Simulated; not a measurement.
**Two states of CrWO$_{4}$**

```
W Cr O
1.0
     4.57792    0.00000    0.00000
     0.00000    5.58215    0.00000
    -0.05163    0.00000    4.80963
W Cr O
2 2 8
Direct
  0.00000 0.18258 0.25000
  0.00000 0.81742 0.75000
  0.50000 0.68400 0.25000
  0.50000 0.31600 0.75000
  0.21690 0.10510 0.93630
  0.78310 0.10510 0.56370
  0.78310 0.89490 0.06370
  0.21690 0.89490 0.43630
  0.25650 0.37770 0.39960
  0.74350 0.37770 0.10040
  0.74350 0.62230 0.60040
  0.25650 0.62230 0.89960
```

Single point with PBE, with U_eff = 4.43 eV on Cr d (all-electron-ortho-atomic projectors). Cutoff 420 eV, PAW datasets, 4×3×4 Γ-centred k mesh, fermi-dirac filling (width 0.1 eV).

State A: Cr3 up, Cr4 down (collinear spin). State B: Cr3 up, Cr4 up (collinear spin).

**Question.** Compare the two self-consistent states.

**Answer.** State A is lower by 2.2 meV an atom at zero smearing. So small a gap isn't resolved on this mesh where a state is a metal.

| state | free energy (meV/atom) | largest moment in a small sphere (μB) | net moment (μB/cell) | gap on mesh (eV) | pressure (GPa) | largest force (eV/Å) |
| --- | --- | --- | --- | --- | --- | --- |
| A | 0.0 | 2.96 | 0.00 | 0.45 | 34.4 | 2.33 |
| B | 1.7 | 2.97 | 8.00 | 0.08 (under the smearing) | 34.4 | 2.42 |

Origin: a known structure type with other elements, at an estimated volume, so it need not be a known compound. Caveats: no spin-orbit coupling, which can shift this gap by tenths of an eV; atoms or cell far from equilibrium; another magnetic order, which this cell may not hold, can open a gap; the k mesh is coarse if the cell is a metal.

Run times: of two timed runs behind this (inputs of 12 atoms), the shorter took 85 s of wall time and the longer 2.5 min, on 2 threads (processor not recorded). The program was a development build.
